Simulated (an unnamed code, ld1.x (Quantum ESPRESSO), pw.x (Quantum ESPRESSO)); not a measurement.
# Fe (Z = 26): does the RRKJ potential hold in the solid?

- Element: Fe
- Generator: ld1.x (Quantum ESPRESSO) 7.5
- Type: norm-conserving RRKJ (Kleinman–Bylander form)
- Functional: LDA (PW92)
- Relativity: scalar-relativistic
- Frozen core: [Ar]
- Valence charge: 8
- Reference configuration: 3d6 4s2 4p0
- Partial waves: 4p (bound, empty): rc 2.20 bohr; 3d (bound): rc 1.30 bohr; 4s (bound): rc 1.75 bohr
- Local potential: the s channel
- Core correction: Bessel-smoothed model core inside 1.00 bohr

Atomic tests: cutoffs needed: 100 Ry and 140 Ry (the cutoffs (Ry, on a coarse ladder) from which the occupation-weighted sum of valence levels, in a spherical-Bessel basis at the reference potential, stays within 10 and 1 mRy of its value at 400 Ry); ghost test: no extra level below or beside the all-electron valence levels (p, d, s, f tested) (spherical-Bessel basis up to 400 Ry, 20 bohr box); configuration tests: 1 of 9 tests not solved or not reliable.

Crystal test: sc Fe in pw.x 7.5, no spin, 15³ k-points, Fermi–Dirac smearing 0.01 Ry, cutoffs 170/680 Ry. The reference is all-electron LAPW (unnamed code) with the same functional, mesh and smearing; V0 and B0 come from Birch–Murnaghan fits to the pressures at five volumes. Errors are pseudo minus all-electron; Δ is the rms difference of the E(V) curves that follow from these fits, minima aligned, over ±6 % about the mean V0. Mesh and smearing are coarse, so the numbers serve the comparison and aren't converged zero-temperature values; the lattice is a test structure that the element need not adopt. Spin polarisation and strong correlation are left out, which matters for this element.

```
V (Å³/atom)  P all-electron (GPa)  P pseudo (GPa)
     10.308                 14.64           35.90
     10.580                  6.95           26.31
     10.851                  0.24           17.90
     11.122                 -5.61           10.52
     11.394                -10.70            4.04
```

All-electron: a0 = 2.215 Å (V0 = 10.86 Å³/atom), B0 = 249.1 GPa.

Pseudopotential: mean pressure error (GPa): +17.83. The pressure does not cross zero within the volumes sampled, so no fit is given. The largest radius (2.20 bohr) exceeds half the bond length (2.09 bohr), so the spheres overlap, which is one possible source of error among others. This is a poor potential for the solid. Atomic configuration tests: 1 of 9 tests not solved or not reliable.

**Question.** At the middle volume, how do free energy and pressure move when the wave cutoff is lowered (ecutrho kept at four times it)?

**Answer.**

| cutoff (Ry) | shift of F (meV/atom) | shift of P (GPa) |
| --- | --- | --- |
| 76 | +3533.1 | -338.00 |
| 102 | +55.1 | -7.71 |
| 136 | +13.1 | -1.50 |

Input at the middle volume:

```
&control
  calculation='scf', prefix='x', pseudo_dir='./', outdir='./tmp', tstress=.true., disk_io='low'
/
&system
  ibrav=0, nat=1, ntyp=1, ecutwfc=170, ecutrho=680, nbnd=11,
  occupations='smearing', smearing='fd', degauss=0.01
/
&electrons
  conv_thr=1e-09, mixing_beta=0.4, electron_maxstep=70
/
ATOMIC_SPECIES
Fe 1.0 Fe.UPF
CELL_PARAMETERS angstrom
  2.21389280 0.00000000 0.00000000
  0.00000000 2.21389280 0.00000000
  0.00000000 0.00000000 2.21389280
ATOMIC_POSITIONS crystal
Fe 0.0000 0.0000 0.0000
K_POINTS automatic
15 15 15 0 0 0
```

```bash
pw.x < Fe.scf.in > Fe.scf.out
```

Lines of the output:

```
Message from routine setup:
     using ibrav=0 with symmetry is DISCOURAGED, use correct ibrav instead
     lattice parameter (alat)  =       4.1837  a.u.
     unit-cell volume          =      73.2262 (a.u.)^3
     number of electrons       =         8.00
     number of Kohn-Sham states=           11
     kinetic-energy cutoff     =     170.0000  Ry
     charge density cutoff     =     680.0000  Ry
     scf convergence threshold =      1.0E-09
     Exchange-correlation= PW
     number of k points=   120  Fermi-Dirac smearing, width (Ry)=  0.0100
     iteration #  1     ecut=   170.00 Ry     beta= 0.40
     total energy              =     -63.32238400 Ry
     estimated scf accuracy    <       0.00325060 Ry
     iteration #  2     ecut=   170.00 Ry     beta= 0.40
     total energy              =     -63.32244310 Ry
     estimated scf accuracy    <       0.00087856 Ry
     iteration #  3     ecut=   170.00 Ry     beta= 0.40
     total energy              =     -63.32241918 Ry
     estimated scf accuracy    <       0.00019780 Ry
     iteration #  4     ecut=   170.00 Ry     beta= 0.40
     total energy              =     -63.32242647 Ry
     estimated scf accuracy    <       0.00000056 Ry
     iteration #  5     ecut=   170.00 Ry     beta= 0.40
     total energy              =     -63.32242662 Ry
     estimated scf accuracy    <       0.00000014 Ry
     iteration #  6     ecut=   170.00 Ry     beta= 0.40
     total energy              =     -63.32242665 Ry
     estimated scf accuracy    <          7.4E-09 Ry
     iteration #  7     ecut=   170.00 Ry     beta= 0.40
     the Fermi energy is    14.3687 ev
!    total energy              =     -63.32242665 Ry
     estimated scf accuracy    <          5.7E-10 Ry
     smearing contrib. (-TS)   =      -0.00906447 Ry
     The total energy is F=E-TS. E is the sum of the following terms:
     one-electron contribution =       5.96679557 Ry
     hartree contribution      =       7.89663947 Ry
     xc contribution           =     -33.77283354 Ry
     ewald contribution        =     -43.40396367 Ry
     convergence has been achieved in   7 iterations
          total   stress  (Ry/bohr**3)                   (kbar)     P=      178.96
```

The run at the middle volume (120 k-points, 7 iterations) took about 25 s on one core of a shared host (Neoverse-V2, 32 threads, 247 GiB, load 10).
